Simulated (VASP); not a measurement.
Write the native input for VASP 6.6.1 that does the following.

| Property | Result |
| --- | --- |
| Task | single point |
| Functional | PBE |
| Potentials or basis | VASP PAW PBE potentials, release 64 (Ru_pv) |
| Cutoff | 520 eV |
| k mesh | 4 × 4 × 4 |
| Occupations | gaussian, width 0.1 eV |
| Spin | no spin polarisation |
| Dipole correction | no |
| Further INCAR settings | ALGO = Normal; EDIFF = 1e-07; NBANDS = 66 |

The structure of Ru lies in POSCAR:

```
Ru
1.0
   -3.1055068054      3.1055068054      3.1055068054
    3.1055068054     -3.1055068054      3.1055068054
    3.1055068054      3.1055068054     -3.1055068054
Ru
8
Direct
    0.2060000000      0.2060000000      0.2060000000
    0.5000000000      0.0000000000      0.2940000000
    0.2940000000      0.5000000000      0.0000000000
    0.0000000000      0.2940000000      0.5000000000
    0.7940000000      0.7940000000      0.7940000000
    0.5000000000      0.0000000000      0.7060000000
    0.7060000000      0.5000000000      0.0000000000
    0.0000000000      0.7060000000      0.5000000000
```

The cell was built by a generator and needn't be a form met in nature.

The input as run:

INCAR

```
SYSTEM = Ru
PREC = Accurate
ENCUT = 520
EDIFF = 1E-7
ISMEAR = 0
SIGMA = 0.1
LREAL = .False.
LASPH = .True.
NELM = 100
ALGO = Normal
ISIF = 2
LWAVE = .False.
LCHARG = .False.
GGA = PE
NBANDS = 66
```

KPOINTS

```
Automatic mesh
0
Gamma
  4 4 4
  0 0 0
```

Potentials or basis: VASP PAW PBE potentials, release 64 (Ru_pv).

Launch:

```sh
$ cat potpaw_PBE.64/Ru_pv/POTCAR > POTCAR
$ mpirun -np 1 vasp_std > vasp.out
```

Results of the run:

```yaml
Pressure: 57.2 GPa
Largest_force: 2.450 eV/Å
Band_gap_on_the_k_mesh: none (metal or under the smearing width)
```

Caveat: the pressure on the cell as given is tens of GPa; forces of over 1 eV/Å show positions far from the minimum, so gaps and moduli don't describe the material at rest.

Run time: 40 s on 1 thread of Intel(R) Xeon(R) Platinum 8559C (Emerald Rapids) (shared host), peak memory 0.24 GiB.
